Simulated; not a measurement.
This WF5 structure is the end of a relaxation. The cell was found from a structure generator's guess, not taken from experiment.

The calculation used DFT PBE, scalar-relativistic, plane waves, PAW. Cutoff 420 eV, Γ-centred mesh, Gaussian smearing, collinear spin.

```xyz
6
Lattice="-1.7314 1.7314 5.9582 1.7314 -1.7314 5.9582 1.7314 1.7314 -5.9582" Properties=species:S:1:pos:R:3 pbc="T T T"
W     0.0000    0.0000    5.9582
F     0.0000    1.7314    4.6590
F     1.7314    0.0000    4.6590
F     1.7314    0.0000    1.2992
F     0.0000    1.7314    1.2992
F     0.0000    0.0000    0.0000
```

Energies over the elements count from the elements' standard structures at the same level (F₂ as a molecule), with no fitted energy shifts.

**Question.** Find its symmetry and describe it.

**Answer.** I4/mmm (No. 139). Conventional cell: a = 3.463 Å, c = 11.916 Å. W has 8 F at 2.16 Å and 4 F at 2.45 Å; around F on a site of symmetry 2mm lie 2 F at 2.16 Å, 2 W at 2.16 Å, 4 F at 2.45 Å and 1 F at 2.60 Å; around F on a site of symmetry 4/mmm lie 8 F at 2.16 Å and 4 W at 2.45 Å.

**Question.** How far does it lie from the elements in energy?

**Answer.** −1.59 eV/atom.

**Question.** Is it a metal?

**Answer.** Yes, bands cross the Fermi level on the 16×16×16 mesh.

**Question.** Which magnetic moments does it keep?

**Answer.** 0.16 μB per atom net, the space between the atoms included; by site: W 0.6 μB.

The last run used collinear spin, a 16×16×16 mesh for its 6-atom cell and Gaussian smearing of 0.10 eV. No dispersion correction is applied, so the spacing and binding between layers, chains or molecules are poorly described. These runs have no spin–orbit coupling, which can matter for W. Another magnetic order may lie lower. Symmetry constrained the relaxation, so the result can be a saddle point. Another cell of WF5 relaxed alike, in I4/m, lies 0.91 eV/atom lower, so this cell isn't the stable form at this level.

Wall-clock times with 6 atoms in the input, where recorded: PBE single point, 8.9 s; PBE cell relaxation (3 runs), 1.8 to 12 min each. They ran on one thread of Intel Xeon 6975P-C (Granite Rapids). Launch command: `dft run input.yaml --threads 1 --pin off --max-ram 2560MiB --backend cpu --events-out ev --progress --plain --runs-dir out`. Each time covers all that its run computed. The hosts were shared with other jobs. The program was a development build.
